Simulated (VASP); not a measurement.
## A VASP 6.6.1 single-point calculation on MgSe

INCAR

```
ENCUT = 520
NELM = 72
IBRION = -1
PREC = Accurate
NBANDS = 11
LREAL = .FALSE.
NSW = 0
ISMEAR = -1
EDIFF = 1E-7
LCHARG = .FALSE.
METAGGA = RTPSS
SIGMA = 0.005
LWAVE = .FALSE.
ISIF = 2
LASPH = .TRUE.
```

KPOINTS

```
KPOINTS created by Atomic Simulation Environment
0
Gamma
8 8 8
0 0 0
```

POSCAR

```
Mg Se
 1.0000000000000000
     0.0000000000000000    3.0924831457000002    3.0924831457000002
     3.0924831457000002    0.0000000000000000    3.0924831457000002
     3.0924831457000002    3.0924831457000002    0.0000000000000000
 Mg  Se
   1   1
Cartesian
  0.0000000000000000  0.0000000000000000  0.0000000000000000
  1.5462415728500001  1.5462415728500001  1.5462415728500001
```

The recommended PBE PAW datasets give the neutral cell 8 valence electrons.

Command

```
mpirun -np 1 vasp_std
```

OSZICAR

```
N       E                     dE             d eps       ncg     rms          rms(c)
DAV:   1     0.308761192261E+02    0.30876E+02   -0.30715E+03   638   0.561E+02
DAV:   2    -0.106030720424E+01   -0.31936E+02   -0.31042E+02   763   0.102E+02
DAV:   3    -0.319157199087E+01   -0.21313E+01   -0.21279E+01   791   0.290E+01
DAV:   4    -0.320729997488E+01   -0.15728E-01   -0.15727E-01   773   0.300E+00
DAV:   5    -0.320742466864E+01   -0.12469E-03   -0.12469E-03   775   0.261E-01    0.300E+00
DAV:   6    -0.163973434369E+01    0.15677E+01   -0.62168E-01   638   0.817E+00    0.186E+00
DAV:   7    -0.165285902460E+01   -0.13125E-01   -0.16726E+00   728   0.480E+00    0.120E+00
DAV:   8    -0.159115797504E+01    0.61701E-01   -0.11315E-01   677   0.154E+00    0.925E-01
DAV:   9    -0.158992755622E+01    0.12304E-02   -0.15952E-02   737   0.563E-01    0.370E-01
DAV:  10    -0.158562095807E+01    0.43066E-02   -0.51366E-02   719   0.789E-01    0.390E-01
DAV:  11    -0.158617001036E+01   -0.54905E-03   -0.13585E-03   737   0.234E-01    0.336E-01
DAV:  12    -0.158596876547E+01    0.20124E-03   -0.10640E-03   686   0.127E-01    0.331E-02
DAV:  13    -0.158598825160E+01   -0.19486E-04   -0.47242E-05   769   0.437E-02    0.234E-02
DAV:  14    -0.158599171654E+01   -0.34649E-05   -0.17653E-05   716   0.213E-02    0.804E-03
DAV:  15    -0.158599210352E+01   -0.38698E-06   -0.72764E-07   773   0.457E-03    0.299E-03
DAV:  16    -0.158599183460E+01    0.26892E-06   -0.50430E-07   716   0.318E-03    0.706E-04
DAV:  17    -0.158599185425E+01   -0.19647E-07   -0.24797E-08   670   0.992E-04
   1 F= -.15859919E+01 E0= -.15859919E+01  d E =-.207685E-11
```

Standard output (part)

```
POSCAR found type information on POSCAR MgSe
 POSCAR found :  2 types and       2 ions
 LDA part: xc-table for (None), standard interpolation
 POSCAR, INCAR and KPOINTS ok, starting setup
 WAVECAR not read
 entering main loop
```

From OUTCAR

```
k-points           NKPTS =     29   k-points in BZ     NKDIM =     29   number of bands    NBANDS=     11

   NELECT =       8.0000    total number of electrons

   dimension x,y,z NGX =    36 NGY =   36 NGZ =   36
   dimension x,y,z NGXF=    72 NGYF=   72 NGZF=   72

  energy-cutoff  :      520.00
  volume of cell :       59.15
      direct lattice vectors                 reciprocal lattice vectors
     0.000000000  3.092483146  3.092483146    -0.161682369  0.161682369  0.161682369
     3.092483146  0.000000000  3.092483146     0.161682369 -0.161682369  0.161682369
     3.092483146  3.092483146  0.000000000     0.161682369  0.161682369 -0.161682369

 k-points in reciprocal lattice and weights: KPOINTS created by Atomic Simulation Env
   0.00000000  0.00000000  0.00000000       0.002
   0.12500000  0.00000000  0.00000000       0.016
   0.25000000  0.00000000  0.00000000       0.016
   0.37500000  0.00000000  0.00000000       0.016
   0.50000000  0.00000000  0.00000000       0.008
   0.12500000  0.12500000  0.00000000       0.012
   0.25000000  0.12500000  0.00000000       0.047
   0.37500000  0.12500000  0.00000000       0.047
   ...

 E-fermi :   0.0021

 k-point     1 :       0.0000    0.0000    0.0000
  band No.  band energies     occupation
      1     -11.5245      2.00000
      2      -0.0990      2.00000
      3      -0.0990      2.00000
      4      -0.0990      2.00000
      5       2.3594      0.00000
      6       7.0740      0.00000
      7       7.0740      0.00000
      8       7.0740      0.00000
      9      10.2557      0.00000
     10      10.2557      0.00000
     11      11.1260      0.00000

 k-point     2 :       0.1250    0.0000    0.0000
  band No.  band energies     occupation
      1     -11.4663      2.00000
      2      -0.7854      2.00000
      3      -0.1512      2.00000
      4      -0.1512      2.00000
      5       3.0485      0.00000
      6       6.8535      0.00000
      7       7.2293      0.00000
      8       7.2293      0.00000
      9       9.7164      0.00000
     10       9.7164      0.00000
     11      11.2791      0.00000

 k-point     3 :       0.2500    0.0000    0.0000
  band No.  band energies     occupation
      1     -11.3185      2.00000
      2      -1.8515      2.00000
      3      -0.2692      2.00000
      4      -0.2692      2.00000
      5       3.8958      0.00000
      6       6.8645      0.00000
      7       7.3167      0.00000
      8       7.3167      0.00000
      9       9.6656      0.00000
     10       9.6656      0.00000
     11      10.4997      0.00000

 k-point     4 :       0.3750    0.0000    0.0000
  band No.  band energies     occupation
      1     -11.1589      2.00000
      2      -2.6435      2.00000
      3      -0.3775      2.00000
      4      -0.3775      2.00000
      5       4.1035      0.00000
      6       7.0684      0.00000
      7       7.0684      0.00000
      8       7.4217      0.00000
      9      10.4477      0.00000
     10      10.8004      0.00000
     11      10.8004      0.00000

 k-point     5 :       0.5000    0.0000    0.0000
  band No.  band energies     occupation
      1     -11.0888      2.00000
      2      -2.9339      2.00000
      3      -0.4199      2.00000
      4      -0.4199      2.00000
      5       4.0892      0.00000
      6       6.9335      0.00000
      7       6.9335      0.00000
      8       7.6628      0.00000
      9      10.9902      0.00000
     10      12.5820      0.00000
     11      12.5820      0.00000

 ...

  Total       -1.4998683     -1.4998683     -1.4998683     -0.0000000     -0.0000000     -0.0000000
  in kB      -40.6267142    -40.6267142    -40.6267142     -0.0000000     -0.0000000     -0.0000000
  external PRESSURE =     -40.6267142 kB  Pullay stress =       0.0000000 kB

 POSITION                                       TOTAL-FORCE (eV/Angst)
 -----------------------------------------------------------------------------------
      0.00000      0.00000      0.00000         0.000000      0.000000      0.000000
      1.54624      1.54624      1.54624        -0.000000     -0.000000     -0.000000
 -----------------------------------------------------------------------------------
    total drift:                               -0.000000     -0.000000     -0.000000

  FREE ENERGIE OF THE ION-ELECTRON SYSTEM (eV)
  ---------------------------------------------------
  free  energy   TOTEN  =        -1.5859918542 eV

  energy  without entropy=       -1.5859918542  energy(sigma->0) =       -1.58599185
```

It converged. Results: gap between bands v and c on the k mesh 2.46 eV; least direct gap on the k mesh 2.46 eV; pressure -4.1 GPa. Band v is the last that the valence electrons fill when counted band by band, and c is the next.

On sound settings PBE gives a gap of 2.15 eV on its mesh and a pressure of -3.5 GPa for the intended cell.

The run took about 69 s on one core of a shared host (Intel Xeon Platinum 8488C) and held 0.22 GiB at most.
